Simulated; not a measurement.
Cu Kα1 powder pattern (kinematic, no thermal factors).
2θ (°) (relative intensity): 28.69 (100), 33.24 (27), 47.72 (56), 56.64 (43), 59.40 (8), 69.79 (8), 77.14 (17), 79.53 (11), 88.96 (17)

The pattern is computed from a structure relaxed with DFT PBE, scalar-relativistic, plane waves, PAW. No spin polarisation. Its elements are O, Te.

Question: Give the structure.

Answer: TeO$_{2}$.
Space group Fm-3m (No. 225). a = 5.386 Å, b = 5.386 Å, c = 5.386 Å, α = 90.00°, β = 90.00°, γ = 90.00°
```
atom  site  symmetry       x       y       z
  Te    4a      m-3m  0.0000  0.0000  0.0000
   O    8c      -43m  0.7500  0.7500  0.7500
```

A pattern alone doesn't exclude other cells with like lines; this is the one computed.

It was reached by relaxing an invented guess, and it needn't be the stable form of this composition.

Wall-clock times with 3 atoms in the input, where recorded: PBE cell relaxation, 9.3 s; PBE single point, 34 s. They ran on one thread of Arm Neoverse V1. Each time covers all that its run computed. The hosts were shared, so the times are rough. The program was a development build.
